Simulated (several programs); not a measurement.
## What each method gives for PBi (puckered monolayer)

PBi (puckered monolayer), relaxed with r2SCAN in the unnamed code, was computed with several methods. In-plane lattice: a = 4.554 Å, b = 3.999 Å, γ = 90.0°; thickness between the outer nuclei 2.95 Å. P has 1 P at 2.18 Å and 2 Bi at 2.70 Å; Bi has 2 P at 2.70 Å and 1 Bi at 3.06 Å. Computed, not measured; no magnetism was allowed, and whether the structure is a known phase isn't checked.

```
CELL_PARAMETERS angstrom
4.55365 0.00000 0.00000
0.00000 3.99888 0.00000
0.00000 0.00000 29.75416
ATOMIC_POSITIONS crystal
P 0.02609 0.00000 0.35573
Bi 0.41397 0.50000 0.36893
Bi 0.58603 0.50000 0.26963
P 0.97391 0.00000 0.28283
```
Two periodic directions, a and b.

Gaps and times are for a single point on this cell. Times are rough, from shared hosts (AMD EPYC 7R13 Processor; Arm Neoverse V1; NVIDIA H100 80GB HBM3), and each method has its own mesh and cell size. PM6 (MOPAC), PM7 (MOPAC), GFN1-xTB (tblite), GFN2-xTB (tblite) treat a cluster of cells at its zone centre, which samples few k points: where these miss a band edge, the gap comes out too large for that reason alone. Gaps from k meshes are read at a limited set of points (mesh, symmetry points, PBE's band edges), so each method's own least gap may be somewhat smaller. xTB and the PM methods were fitted mostly to molecules, and can miss a solid's gap by electronvolts. Minimal bases can be far off for gaps. Times of the plane-wave ladder aren't listed, since it ran on unlike processors and cards. GLLB-SC's gap includes the derivative discontinuity. d marks a direct gap, i an indirect one (no mark: not told apart), a dash a value that wasn't computed or didn't pass its checks.

```
                              method              kind  gap (eV)  atoms computed  processor time
                   GFN1-xTB (tblite)     tight binding      1.06         cluster               –
                   GFN2-xTB (tblite)     tight binding      0.95         cluster               –
                         PM6 (MOPAC)    semi-empirical      4.19         cluster               –
light PBE (260 eV and a coarse mesh)  light plane-wave    0.18 i               4           3.5 s
              PBE/single zeta (GPAW)       small basis    0.16 d               4               –
                         PM7 (MOPAC)    semi-empirical      3.83         cluster               –
                                 LDA         semilocal    0.11 d               4               –
                                 PBE         semilocal    0.15 d               4               –
                             PBE+SOC         semilocal    0.16 i               4               –
                              r2SCAN         semilocal    0.30 i               4               –
                                PBE0            hybrid    0.82 d               4               –
                               HSE06            hybrid    0.47 d               4               –
                      GLLB-SC (GPAW)   model potential      0.36               4               –
                        Hartree-Fock    exact exchange    4.43 i               4               –
                             r2SCAN0            hybrid    1.02 d               4               –
                           HSE06+SOC            hybrid    0.44 i               4               –
```

Against HSE06 (0.47 eV) and with closed or daggered gaps left aside, the nearest gap at the points sampled is that of HSE06+SOC (-0.03 eV) and the farthest that of Hartree-Fock (+3.96 eV). HSE06 is only a yardstick of convenience, and nearness to it can be luck.

Only the rows marked +SOC include spin-orbit coupling.
